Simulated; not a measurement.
SrAg₂SnS₄ single point

input.yaml

```yaml
crystal:
  lattice:
    - [-3.499771, 3.985918, 3.365712]
    - [3.499771, -3.985918, 3.365712]
    - [3.499771, 3.985918, -3.365712]
  atoms:
    - { symbol: Sr, position: [0.0, 0.0, 0.0] }
    - { symbol: Sn, position: [0.5, 0.0, 0.5] }
    - { symbol: Ag, position: [0.2041, 0.5, 0.7041] }
    - { symbol: Ag, position: [0.7959, 0.5, 0.2959] }
    - { symbol: S, position: [0.5335, 0.3959, 0.5262] }
    - { symbol: S, position: [0.8697, 0.0073, 0.4738] }
    - { symbol: S, position: [0.4665, 0.9927, 0.8624] }
    - { symbol: S, position: [0.1303, 0.6041, 0.1376] }
  symmetry: { tolerance: 0.0003 }
kpoints:
  mp_grid: { grid: [6, 6, 6], shift: [0, 0, 0] }
  band_path:
    path:
      - [0.0, 0.0, 0.0]
      - [0.5, -0.5, 0.5]
      - [0.57174686, -0.42825314, 0.42825314]
      - [0.42825314, 0.42825314, -0.42825314]
      - [0.0, 0.0, 0.0]
      - [-0.44273587, 0.44273587, 0.44273587]
      - [0.44273587, -0.44273587, 0.55726413]
      - [0.5, -0.5, 0.5]
      - [0.0, 0.0, 0.0]
      - [0.5, 0.0, 0.0]
      - [0.25, 0.25, 0.25]
    npoints: 7
magnetization:
  spin_polarized: false
scf:
  occupations: { method: fermi_dirac }
  lower_state_search: "off"
  max_iter: 200
hamiltonian:
  pseudopotentials: { kind: paw }
  xc: r2scan
basis:
  ecutwfc: 500
  fft_grid_basis: typed
output:
  forces: true
  stress: true
  eigenvalues: true
  bader: true
  populations: true
  elf: true
  write_potential: true
  volumetric_format: npy
  dos:
    e_range: [-12, 8]
    de: 0.05
    projected: { site_lists: { Ag: [Ag], S: [S], Sn: [Sn], Sr: [Sr] } }
  write_density: true
checkpoint:
  read: saved_state
```

Launched with:

```sh
dft run input.yaml --threads 1 --pin off --max-ram 2560MiB --backend cpu --events-out ev --progress --plain --runs-dir out
```

The run starts from an earlier solution of this cell. 

Excerpt of what it printed:

```
Pseudopotentials: kind: paw
Pseudopotential: Sr, paw, valence charge 10, recommended cutoff 500 eV (meta_gga), Sr.paw
Pseudopotential: Sn, paw, valence charge 14, recommended cutoff 500 eV (meta_gga), Sn.paw
Pseudopotential: Ag, paw, valence charge 19, recommended cutoff 500 eV (meta_gga), Ag.paw
Pseudopotential: S, paw, valence charge 6, recommended cutoff 500 eV (meta_gga), S.paw
Functional definition: r2SCAN
  exchange = r2scan_x(k0 = k0, k1 = k1, a1 = a1)
  correlation = r2scan_c
Crystal: 8 atoms, lattice volume = 187.804 Å³
Basis set: ecut = 500 eV, 4803 PW (Γ), exchange–correlation on 192×192×192 points (64 copies of the dense FFT grid, shifted against one another)
Bands: 52, of which v1, the nominal top of the filled ones, is band 43 counted from 1 (42 counted from 0)
Symmetry: 4 space group operations
Space group: I222 (ITA 23), of the structure as read, at distance tolerance 1.7e-3 Å
k-points: 46 of 216 (time reversal used)
Initial density: read from a saved state, or passed on in memory by an earlier SCF of this step, an earlier step, the calling program or the single point that the run made first
Functional: x = r2scan, c = r2scan; τ floored in thin density (d = 2e-4 eV/Å³)
SCF iter   1: F=-28431.7649 eV  Δρ=6.03e-4  dr2=6.23e-4  dr2_τ=2.76e-4
SCF iter   2: F=-28431.7651 eV  Δρ=3.21e-4  dr2=1.95e-4  dr2_τ=4.52e-5
SCF iter   3: F=-28431.7652 eV  Δρ=5.32e-5  dr2=1.09e-5  dr2_τ=4.68e-7
SCF iter   4: F=-28431.7651 eV  Δρ=2.26e-5  dr2=9.84e-7  dr2_τ=1.23e-7
SCF iter   5: F=-28431.7651 eV  Δρ=1.28e-5  dr2=2.74e-7  dr2_τ=1.93e-8
SCF iter   6: F=-28431.7651 eV  Δρ=3.12e-6  dr2=1.91e-8  dr2_τ=2.43e-9
Free energy (F): -28431.7651 eV
Harris-Foulkes:  -28431.7651 eV  (|F-HF|=1.86e-9)
Internal energy: -28431.7648 eV  (E = F + TS)
E sigma→0 (E₀):  -28431.7650 eV
Entropy (-TS):   -0.0003 eV (-0.033 meV/atom)
Fermi energy:    9.2497 eV
--- Per-component energies (eV) ---
  E_band       = -1011.4903
  E_kinetic    = 1919.0994
  E_local      = -9222.4356  (includes V_loc(G=0)·N_el)
  E_nonlocal   = 449.6207
  E_hartree    = 4124.8808
  E_xc         = -1260.9685
  E_vxc        = -1184.6489  (∫ρ·V_xc dr)
  E_paw        = -17166.9839  (= ΣΔE_a)
  E_vpaw       = -1294.4011  (= ΣTr[D̂ρ^β])
  E_aug_tail   = 0.0001  (compensation charges beyond the density's cutoff)
  E_vtau       = 71.5229  (kinetic-family band-sum trace: ∫τ·v_τ [+ j·A + Jᵃ·Aᵃ] dr)
  E_ewald      = -7274.1094
  E_core_change = -0.8684  (= ΣΔE_core)
  E_smearing   = -0.0003  (= −TS)
--- Forces (eV/Å), atoms counted from 1 ---
  atom   1  Sr     0.0000     0.0000     0.0000
  atom   2  Sn     0.0000     0.0000     0.0000
  atom   3  Ag     0.0000    -0.0767     0.0000
  atom   4  Ag     0.0000     0.0767     0.0000
  atom   5  S      0.5536    -0.4404     0.2978
  atom   6  S     -0.5536     0.4404     0.2978
  atom   7  S      0.5536     0.4404    -0.2978
  atom   8  S     -0.5536    -0.4404    -0.2978
--- Stress (GPa, compression-positive) ---
        3.1619       0.0000       0.0000
        0.0000       1.8896       0.0000
        0.0000       0.0000       4.2173
  P = ⅓ Tr σ = 3.0896 GPa (30.896 kbar)
--- Löwdin populations: 8 sites ---
  site symbol       q [e]
     0     Sr      8.3568
     1     Sn     13.1141
     2     Ag     18.4775
     3     Ag     18.4775
     4      S      6.7479
     5      S      6.7479
     6      S      6.7479
     7      S      6.7479
  spilling = 0.0068 (of n_electrons = 86.0000)
```

Origin: a known structure type with other elements, at an estimated volume, so it need not be a known compound.

Cost: 6.3 min on 1 thread of Arm Neoverse N1, with other jobs on the host, peak memory 1.2 GiB (start from a saved density).
